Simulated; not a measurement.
Level of theory: DFT PBE, scalar-relativistic, plane waves, PAW. All cells share a 420 eV cutoff and Γ-centred k meshes spaced at most about 0.3 Å⁻¹ (about 0.25 or finer for metals, 2π included). No spin polarisation in the final relaxations.

Each of these unrelaxed guesses is relaxed in cell and atoms within its symmetry. A guess keeps its type if space group and coordination stay and the shape of the cell changes little (axis ratios within about 15 %, angles within 6°); the volume may change.

1. KTe4F

```
CELL_PARAMETERS angstrom
0.00000 4.61265 4.61265
4.61265 0.00000 4.61265
4.61265 4.61265 0.00000
ATOMIC_POSITIONS crystal
K 0.75000 0.75000 0.75000
Te 0.87248 0.37584 0.37584
Te 0.37584 0.37584 0.37584
Te 0.37584 0.87248 0.37584
Te 0.37584 0.37584 0.87248
F 0.00000 0.00000 0.00000
```

2. Li2TaBr

```
CELL_PARAMETERS angstrom
3.94233 0.00000 0.00000
-1.97117 3.41416 0.00000
0.00000 0.00000 6.46760
ATOMIC_POSITIONS crystal
Li 0.33333 0.66667 0.79016
Li 0.66667 0.33333 0.20984
Ta 0.00000 0.00000 0.50000
Br 0.00000 0.00000 0.00000
```

3. HgBr4

```
CELL_PARAMETERS angstrom
5.87747 0.00000 0.00000
0.00000 5.87747 0.00000
0.00000 0.00000 5.87747
ATOMIC_POSITIONS crystal
Hg 0.50000 0.50000 0.50000
Br 0.50000 0.00000 0.00000
Br 0.00000 0.50000 0.00000
Br 0.00000 0.00000 0.50000
Br 0.00000 0.00000 0.00000
```

4. AlCd2O

```
CELL_PARAMETERS angstrom
3.69539 0.00000 0.00000
0.00000 3.69539 0.00000
0.00000 0.00000 5.24992
ATOMIC_POSITIONS crystal
Al 0.00000 0.00000 0.50000
Cd 0.00000 0.00000 0.00000
Cd 0.50000 0.50000 0.50000
O 0.50000 0.50000 0.00000
```

Question: Which guesses survive the relaxation?

Answer: Guesses 1, 3 and 4 keep their type.

```json
{"guess": "1", "kept": "yes", "start group": "F-43m", "end group": "F-43m", "V start (Å³/atom)": "32.7", "V end": "30.2", "b/a and c/a, end over start": "1.00, 1.00", "nearest neighbours start": "F 16, K 16, Te 6", "nearest neighbours end": "F 16, K 16, Te 6"}
{"guess": "2", "kept": "no", "start group": "P-3m1", "end group": "P-3m1", "V start (Å³/atom)": "21.8", "V end": "18.5", "b/a and c/a, end over start": "1.00, 1.69", "nearest neighbours start": "Br 6, Li 6, Ta 8", "nearest neighbours end": "Br 6, Li 3, Ta 12"}
{"guess": "3", "kept": "yes", "start group": "Pm-3m", "end group": "Pm-3m", "V start (Å³/atom)": "40.6", "V end": "33.8", "b/a and c/a, end over start": "1.00, 1.00", "nearest neighbours start": "Br 2/6, Hg 12", "nearest neighbours end": "Br 2/6, Hg 12"}
{"guess": "4", "kept": "yes", "start group": "P4/mmm", "end group": "P4/mmm", "V start (Å³/atom)": "17.9", "V end": "19.0", "b/a and c/a, end over start": "1.00, 1.06", "nearest neighbours start": "Al 6, Cd 6, O 6", "nearest neighbours end": "Al 6, Cd 6, O 6"}
```

Neighbours count within 15 % of an atom's shortest distance; end groups are read at 0.02 Å (0.05 Å in metals).

Spin–orbit coupling, which can matter for Hg, Ta and Te, is left out. In AlCd2O P4/mmm an odd number of electrons in the primitive cell allows no gap without spin; a larger cell or a magnetic state could open one. A magnetic state wasn't ruled out in cells without spin, among them HgBr4 Pm-3m, AlCd2O P4/mmm. Cells relaxed within their symmetry can be saddle points.

In counts of neighbours, a slash parts the counts of unlike sites.

Cost: 4 of the runs behind this (PBE cell relaxation; inputs of 4 to 6 atoms) needed 36 to 94 s of wall time each, on one thread of Arm Neoverse N1 or Arm Neoverse V1. Launch command: `dft run input.yaml --threads 1 --pin off --max-ram 2048MiB --backend cpu --events-out ev --progress --plain --runs-dir out`. The hosts were shared, so the times are rough. The program was a development build.
